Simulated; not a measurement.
Computed with DFT PBE, scalar-relativistic, plane waves, PAW. Cutoff 420 eV, Γ-centred meshes of about 0.25 Å⁻¹ or finer for metals and 0.3 Å⁻¹ for insulators (2π included), Gaussian smearing. No spin polarisation.

Temperature and zero-point effects are left out.

Two relaxed structures of Al2GaP3:

A. Space group Cmc2_1 (No. 36), orthorhombic, a = 11.660 Å, b = 6.729 Å, c = 6.389 Å. Al has 4 P at 2.38–2.39 Å; Ga has 4 P at 2.38–2.39 Å; P on a site of symmetry 1 is surrounded by 3 Al at 2.38–2.39 Å and 1 Ga at 2.39 Å; P on a site of symmetry m has 2 Al at 2.38 Å and 2 Ga at 2.38–2.39 Å.

B. Space group Cc (No. 9), monoclinic, a = 6.746 Å, b = 11.683 Å, c = 6.746 Å, β = 109.5°. Al on its first site has 4 P at 2.38 Å; Al on its second site has 4 P at 2.38 Å; Ga is surrounded by 4 P at 2.39 Å; P on its first site is surrounded by 3 Al at 2.38 Å and 1 Ga at 2.39 Å; around P on its second site lie 2 Al at 2.38 Å and 2 Ga at 2.39 Å; 1 more site not described.

Task: Which is lower in energy, and by how much?

Result: B is lower, by 6 meV/atom. A has Al and Ga ordered on wurtzite sites, space group Cmc2_1 (No. 36), 20.9 Å³/atom and a gap of 1.71 eV on its mesh; B has Al and Ga ordered on zinc blende sites, space group Cc (No. 9), 20.9 Å³/atom and a gap of 1.66 eV. Both come from trial cells of a structure search.

Kohn–Sham gaps at this level usually fall short of measured ones. Cells relaxed within their symmetry can be saddle points.

Of two of the runs behind this (PBE cell relaxation; inputs of 12 atoms), the shorter took 67 s of wall time and the longer 74 s, on 4 threads of Intel Xeon at 2.3 GHz. Launch command: `dft run input.yaml --threads 4 --pin off --max-ram 9216MiB --backend cpu --events-out ev --progress --plain --runs-dir out`. The hosts were shared, so the times are rough. The program was a development build.
